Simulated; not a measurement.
# Thermal properties of Be3Te2Se from its phonons

Theory: DFT PBE, scalar-relativistic, plane waves, PAW. Cutoff 420 eV, 8×8×8 k-points (Γ-centred), fixed occupations. No spin polarisation. Phonons by linear response, acoustic sum rule imposed.

Equilibrium structure at this level:
Space group Imm2 (No. 44). a = 3.896 Å, b = 11.679 Å, c = 5.496 Å, α = 90.00°, β = 90.00°, γ = 90.00°
```
atom  site  symmetry       x       y       z
  Be    4d       m.. 0.5000  0.3433  0.2630
  Be    2b       mm2  0.5000  0.0000  0.2249
  Te    4d       m.. 0.5000  0.1650  0.4995
  Se    2a       mm2  0.0000  0.0000  0.0001
```

The structure comes from a proposed guess, relaxed at this level; another structure or a mixture of phases may lie lower. Spin–orbit coupling is left out, which matters for heavy elements. The q mesh is coarse, so values between its points are rough.

Force constants from linear response on a 2×2×2 q mesh, interpolated to a fine mesh.

Q: What is the zero-point energy per atom?

A: 53.5 meV.

Q: How large are the vibrational entropy and heat capacity at 300 K?

A: S = 3.06 k_B and C_V = 2.47 k_B per atom, 82 % of the Dulong–Petit value.

Q: Tabulate them against temperature.

A:
```
T (K)  F_vib (meV/atom)  S (k_B/atom)  C_V (k_B/atom)
  100              50.3          0.99            1.28
  200              36.6          2.14            2.06
  300              14.0          3.06            2.47
  400             -15.7          3.81            2.68
  500             -51.2          4.42            2.78
  600             -91.5          4.93            2.85
  700            -136.0          5.37            2.88
  800            -183.9          5.76            2.91
  900            -235.1          6.10            2.93
 1000            -289.0          6.41            2.94
```

Run time: the PBE phonon run behind this took 26 min on 3 threads of Intel Xeon 6975P-C (Granite Rapids), with a peak memory of 4.7 GiB. The command was `dft run input.yaml --threads 3 --pin off --max-ram 7680MiB --backend cpu --events-out ev --progress --plain --runs-dir out`. The host was shared, so the time is rough. The program was a development build.
